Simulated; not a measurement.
An input:

```yaml
crystal:
  lattice:
    - [3.195482737, 0.0, 0.0]
    - [-1.5977413685, 2.7673692276, 0.0]
    - [0.0, 0.0, 5.2182233095]
  atoms:
    - { symbol: Hg, position: [0.3333333333, 0.6666666667, 0.25] }
    - { symbol: Hg, position: [0.6666666667, 0.3333333333, 0.75] }
hamiltonian:
  xc: revpbe
  pseudopotentials:
    kind: paw
    paw:
      Hg: "pseudopotentials/Hg.paw"
basis:
  ecutwfc: 420
  fft_grid_basis: typed
kpoints:
  mp_grid: { grid: [11, 11, 6], shift: [0, 0, 0] }
magnetization:
  spin_polarized: false
scf:
  occupations: { method: fermi_dirac, width: 0.1 }
relax:
  max_steps: 60
  f_tol: 0.01
  cell: {}
output:
  write_density: true
  write_potential: true
  elf: true
  volumetric_format: npy
```

Terminal output

```
Engine: dft, x86_64-unknown-linux-gnu
Pseudopotentials: kind: paw
Pseudopotential: Hg, paw, valence charge 20, recommended cutoff 420 eV (normal) 
Functional definition: revPBE
  parameter kappa = 1.245
  parameter beta = 0.06672455060314922
  exchange = pbe_x(kappa = kappa, mu = beta*pi^2/3)
  correlation = pbe_c(beta = beta)
Crystal: 2 atoms, lattice volume = 46.145 Å³
Basis set: ecut = 420 eV, 917 PW (Γ), exchange–correlation on 48×48×72 points (8 copies of the dense FFT grid, shifted against one another)
Bands: 24, of which v1, the nominal top of the filled ones, is band 20 counted from 1 (19 counted from 0)
Symmetry: 24 space group operations
Space group: P63/mmc (ITA 194), of the structure as read, at distance tolerance 3.6e-5 Å
k-points: 64 of 726
Non-local potential: Hg, projectors of the file, l = 0: 3, l = 1: 2, l = 2: 2, l = 3: 1
PAW form: soft (Blöchl's): semilocal exchange-correlation on the pseudo side does not see the compensation charge
PAW frozen core: Hg, regenerated for the run's functional, and the local potential with it (the file was generated under x = pbe(κ = 0.804, μ = 0.2195149727645171), c = pbe(β = 0.06672455060314922))
PAW one-centre angular grid: Hg, 590 points (default); XC on 64 Gauss nodes
Initial density: superposition of atomic densities (neutral atoms: chi_scale 0, normalization atom), corrected by the library's trained network
Initial wavefunctions: pseudopotential atomic-orbital guess
Functional: x = revpbe(κ = 1.245, μ = 0.2195149727645171), c = pbe(β = 0.06672455060314922)
SCF iter   1: F=—  HF=-27647.454561 eV  |F-HF|=—  |Δ(HF+E_count)|=         —  Δρ=3.11e-3  dr2=5.32e-3  ethr=1.77e-3  ⟨swp⟩=5.2  Hψ=5847  notcnv=0
SCF iter   2: F=—  HF=-27647.454901 eV  |F-HF|=—  |Δ(HF+E_count)|=   3.40e-4  Δρ=1.62e-3  dr2=1.56e-3  ethr=1.33e-5  ⟨swp⟩=2.6  Hψ=2699  notcnv=0
SCF iter   3: F=—  HF=-27647.454532 eV  |F-HF|=—  |Δ(HF+E_count)|=   3.69e-4  Δρ=3.97e-4  dr2=5.87e-5  ethr=3.89e-6  ⟨swp⟩=2.1  Hψ=2205  notcnv=0
SCF iter   4: F=—  HF=-27647.454550 eV  |F-HF|=—  |Δ(HF+E_count)|=   1.84e-5  Δρ=8.52e-5  dr2=3.99e-6  ethr=1.47e-7  ⟨swp⟩=2.7  Hψ=2660  notcnv=0
SCF iter   5: F=—  HF=-27647.454553 eV  |F-HF|=—  |Δ(HF+E_count)|=   2.98e-6  Δρ=2.47e-5  dr2=2.71e-7  ethr=9.97e-9  ⟨swp⟩=2.0  Hψ=2306  notcnv=0
SCF iter   6: F=-27647.454553 eV  HF=-27647.454553 eV  |F-HF|=8.69e-9  |Δ(HF+E_count)|=   3.31e-7  Δρ=5.66e-6  dr2=1.47e-8  ethr=2.50e-10  ⟨swp⟩=7.9  Hψ=9075  notcnv=0
SCF 1 converged in 6 iterations: F = -27647.454553 eV  dr2 = 1.47e-8
relax step   1: F+E_penalty+E_count = -27647.45455333 eV  Δ(F+E_penalty+E_count) = +0.000e0 eV  max|allowed force component| = 5.435e-17 eV/Å  Δτ_max = 0.0000 Å  P = +8.093 GPa  Ω = 46.145 Å³  (6 SCF iters, dr2 threshold 1.00e-7 eV, accepted)
...
SCF converged after 10 iterations
Free energy (F): -27648.077912 eV
Harris-Foulkes:  -27648.077912 eV  (|F-HF|=1.82e-11)
Internal energy: -27648.077912 eV  (E = F + TS)
E sigma→0 (E₀):  -27648.077912 eV
Fermi energy:    -0.364023 eV
--- Per-component energies (eV) ---
  E_band       = -1337.567318
  E_kinetic    = 1211.734565
  E_local      = -9199.566019  (includes V_loc(G=0)·N_el)
  E_nonlocal   = 145.115578
  E_hartree    = 3959.960500
  E_xc         = -440.720112
  E_vxc        = -522.290563  (∫ρ·V_xc dr)
  E_paw        = -19913.915333  (= ΣΔE_a)
  E_vpaw       = -892.483713  (= ΣTr[D̂ρ^β])
  E_aug_tail   = 0.001883  (compensation charges beyond the density's cutoff)
  E_ewald      = -3410.605338
  E_core_change = -0.083637  (= ΣΔE_core)
  E_smearing   = -0.000000  (= −TS)
  E_closure    = 0.000000  (closes the sum)
  Σ components = -27648.077912   (vs F -27648.077912, Δ=0.00e0)
--- Forces (eV/Å), atoms counted from 1 ---
  atom   1  Hg     0.00000000    -0.00000000     0.00000000
  atom   2  Hg    -0.00000000     0.00000000    -0.00000000
  max |Σ_I F_I| component: 1.45e-19 eV/Å
--- Stress (GPa, compression-positive) ---
        0.029906      -0.000000       0.000000
       -0.000000       0.029906      -0.000000
        0.000000      -0.000000       0.032057
  P = ⅓ Tr σ = 0.0306 GPa (0.306 kbar)
--- Band table (eV; the first three rows and the last of 64) ---
  k-point 0: bands = ["-114.0468", "-114.0468", "-62.5268", "-62.5268", "-62.5268", "-62.5268", "-62.5268", "-62.5268", "-5.9846", "-5.9836", "-5.9831", "-5.9831", "-5.9819", "-5.9819", "-5.9798", "-5.9798", "-5.9666", "-5.9666", "-3.3308", "-2.8489", "1.7558", "4.2956", "4.2956", "4.6839"]
  k-point 1: bands = ["-114.0468", "-114.0468", "-62.5268", "-62.5268", "-62.5268", "-62.5268", "-62.5268", "-62.5267", "-5.9845", "-5.9841", "-5.9841", "-5.9837", "-5.9823", "-5.9823", "-5.9779", "-5.9779", "-5.9671", "-5.9671", "-3.3038", "-2.8882", "1.8812", "4.1842", "4.3202", "4.3202"]
  k-point 2: bands = ["-114.0468", "-114.0468", "-62.5268", "-62.5268", "-62.5268", "-62.5268", "-62.5268", "-62.5267", "-5.9848", "-5.9848", "-5.9842", "-5.9837", "-5.9834", "-5.9834", "-5.9745", "-5.9745", "-5.9687", "-5.9687", "-3.2271", "-2.9890", "2.2375", "3.4460", "4.3886", "4.3886"]
  k-point 63: bands = ["-114.0468", "-114.0468", "-62.5268", "-62.5268", "-62.5268", "-62.5268", "-62.5268", "-62.5268", "-5.9863", "-5.9863", "-5.9784", "-5.9784", "-5.9766", "-5.9766", "-5.9717", "-5.9717", "-5.9659", "-5.9659", "-2.7622", "-2.7622", "2.1910", "2.1910", "2.6878", "2.6878"]
--- Relaxed structure (30 steps of the walk, 29 accepted, 6 SCFs on fresh bases) ---
  F+E_penalty+E_count = -27648.07791213 eV   max|allowed force component| = 3.840e-19 eV/Å   (the final SCF, on the basis selected at the relaxed cell)
  cell:  # Å, volume = 232.0486 Å³
    - [5.505027769551128, -4.237357829746538e-32, -8.379169921330461e-17]
    - [-2.752513884775564, 4.767493896970063, 4.189584960665228e-17]
    - [-1.368318448146924e-16, -3.5677671826825643e-32, 8.841566415203047]
  atoms:
    - { symbol: Hg, position: [0.33333333333333326, 0.6666666666666665, 0.25] }
    - { symbol: Hg, position: [0.6666666666666666, 0.33333333333333326, 0.7499999999999999] }
```

Timing: the revPBE relaxation behind this (2 atoms in its input) needed 70 s of wall time on 2 threads (processor not recorded). The program was a development build.
